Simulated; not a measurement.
**What DFT gives for LaAgSn**

```
CELL_PARAMETERS angstrom
2.34479 4.06130 0.00000
-2.34479 4.06130 0.00000
0.00000 0.00000 8.12362
ATOMIC_POSITIONS crystal
Sn 0.33330 0.33340 0.45820
Sn 0.66660 0.66670 0.95820
Ag 0.33330 0.33340 0.00140
Ag 0.66660 0.66670 0.50140
La 0.00000 0.00000 0.25000
La 0.00000 0.00000 0.75000
```

Method: PBEsol, no spin polarisation; PAW, plane waves to 420 eV, 8×8×4 Γ-centred mesh, fermi-dirac occupations (width 0.0973 eV), atoms fixed.

- Stress: The pressure is 1.3 GPa (compression positive), so with the atoms held at these fractions the cell would first expand. The principal stresses -0.8, 2.4, 2.4 GPa differ, so its shape would change too.
- Formation energy: -0.64 eV an atom against the elements' usual phases (free molecules for gases, crystals otherwise, with no correction for O₂ or N₂), so it is bound against them; other compounds may still compete. Relaxing would lower it.
- Forces: The largest is on La5 (and as large on other atoms): 0.66 eV/Å, components (0.00, 0.00, -0.66). It makes 122° with the line to a nearest neighbour, Sn1 at 3.19 Å.
- Electronic structure: It is a metal, with about 0.47 states/eV a cell as the mean within 0.25 eV of the Fermi level, mostly La d (50 %) and Sn p (27 %).
- Contacts: Sn–Ag at 2.73 Å: least valence density 0.34 e/Å³ and ELF 0.34 there. Sn–La at 3.19 Å: least valence density 0.19 e/Å³ and ELF 0.22 there. La–Ag at 3.38 Å: least valence density 0.12 e/Å³ and ELF 0.12 there. These are pseudo-fields; inside the PAW spheres they differ from the all-electron ones.

Origin: a known structure type with other elements, at an estimated volume, so it need not be a known compound. Caveats: f levels without a U or exact exchange are poorly placed.

Time and hardware: the run behind this (6 atoms in its input) took 2.2 min of wall time on one thread (processor not recorded). The program was a development build.
